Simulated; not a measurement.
CSiHH as a chair-type functionalised monolayer, relaxed with r2SCAN. In-plane lattice: a = 3.103 Å, b = 3.103 Å, γ = 120.0°; thickness between the outer nuclei 3.16 Å. Around C lie 1 H at 1.10 Å and 3 Si at 1.88 Å; around Si lie 1 H at 1.49 Å and 3 C at 1.88 Å; around H lie 1 C at 1.10 Å; around H lie 1 Si at 1.49 Å.

```
CELL_PARAMETERS angstrom
3.10333 0.00000 0.00000
-1.55166 2.68756 0.00000
0.00000 0.00000 29.87067
ATOMIC_POSITIONS crystal
C 0.33333 0.66667 0.34459
Si 0.66667 0.33333 0.32549
H 0.33333 0.66667 0.38144
H 0.66667 0.33333 0.27572
```
Two periodic directions, a and b.

The questions ask for values computed with a plane-wave code on this geometry. These are computed values for a spin-unpolarised cell that may be hypothetical; none is a measurement.

Task: What gap does r2SCAN give, and where are the band edges?

Result: r2SCAN gives a direct gap of 4.41 eV at Γ.

Task: How does the gap change from r2SCAN to LDA (12×12×1)?

Result: With LDA the gap is 3.86 eV and direct, at Γ. The gap differs by -0.55 eV from r2SCAN's.

Task: Estimate the gap with HSE06 on 6×6×1.

Result: HSE06 gives a direct gap of 4.59 eV at Γ. The gap differs by +0.18 eV from r2SCAN's.

Task: Estimate the gap with LC-ωPBE on 6×6×1.

Result: With LC-ωPBE the gap is 8.10 eV and direct, at Γ. The gap differs by +3.69 eV from r2SCAN's.

Task: Order these levels by the gap that they give, smallest first.
A. LDA
B. r2SCAN
C. PBE
D. LC-ωPBE
E. HSE06
F. r2SCANh
G. PBE0

Result: C (3.75 eV), A (3.86 eV), B (4.41 eV), E (4.59 eV), F (4.88 eV), G (5.20 eV), D (8.10 eV).

Task: What do these levels agree on?

Result: r2SCAN covers 79 % of the step from PBE to HSE06, while HSE06 needs about 5 times r2SCAN's rough cost (on a coarser mesh). Among these functionals the gap stays direct.

Timing: 9 timed runs behind this (inputs of 4 atoms) needed 1.5 to 27 s of wall time each (median 12 s), on 4 threads of Intel Xeon 6975P-C (Granite Rapids). Of these: LDA single point, 1.5 s; r2SCAN single point, 3.7 s; PBE relaxation, 8.2 s; HSE06 single point, 18 s; PBE0 single point, 19 s; LC-wPBE single point, 27 s. Launch command: `dft run input.yaml --threads 4 --pin off --max-ram 5529MiB --backend cpu --events-out ev --progress --plain --runs-dir out`. Each time covers all that its run computed. The hosts were shared, and the program was a development build.
